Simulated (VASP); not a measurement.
**CaF₂ (strained fluorite): one r²SCAN single-point calculation in two programs**

```
CELL_PARAMETERS angstrom
0.06672 2.78631 2.78631
2.78631 0.06672 2.78631
2.78631 2.78631 0.06672
ATOMIC_POSITIONS crystal
Ca 0.00000 0.00000 0.00000
F 0.24897 0.24897 0.24897
F 0.75103 0.75103 0.75103
```

Datasets and cutoffs are each program's own. VASP's cell holds 24 valence electrons and the unnamed code's 24. The unnamed code's stress includes a Pulay correction; VASP's doesn't.

Cutoffs: 520 eV in VASP, 500 eV in the unnamed code. k meshes: 8×8×8 and 8×8×8.

```json
{"": "gap between bands v and c", "VASP": "7.81 eV", "unnamed code": "7.82 eV"}
{"": "least direct gap", "VASP": "8.04 eV", "unnamed code": "8.05 eV"}
{"": "pressure", "VASP": "-2.4 GPa", "unnamed code": "-2.9 GPa"}
```

Band v is the last that the valence electrons fill when counted band by band, and c is the next. Levels in eV from the top of v, the unnamed code:

```json
{"point": "Γ", "v−1": "-0.27", "v": "-0.22", "c": "7.82", "c+1": "9.90"}
{"point": "X", "v−1": "-0.30", "v": "0.00", "c": "8.69", "c+1": "10.30"}
{"point": "K", "v−1": "-0.40", "v": "-0.09", "c": "8.93", "c+1": "10.46"}
{"point": "L", "v−1": "-0.82", "v": "-0.82", "c": "10.06", "c+1": "10.06"}
{"point": "W", "v−1": "-0.26", "v": "-0.09", "c": "9.01", "c+1": "10.44"}
```

VASP:

```tsv
point	v−1	v	c	c+1
Γ	-0.27	-0.22	7.81	9.91
X	-0.30	0.00	8.69	10.29
K	-0.40	-0.09	8.93	10.45
L	-0.82	-0.82	10.08	10.08
W	-0.26	-0.09	9.01	10.45
```

Cost: the r2SCAN single point behind this (3 atoms in its input) took 3.3 min on one MPI rank of Intel Xeon Platinum 8488C. Command: `mpirun -np 1 vasp_std`. The host was shared, so the time is rough.
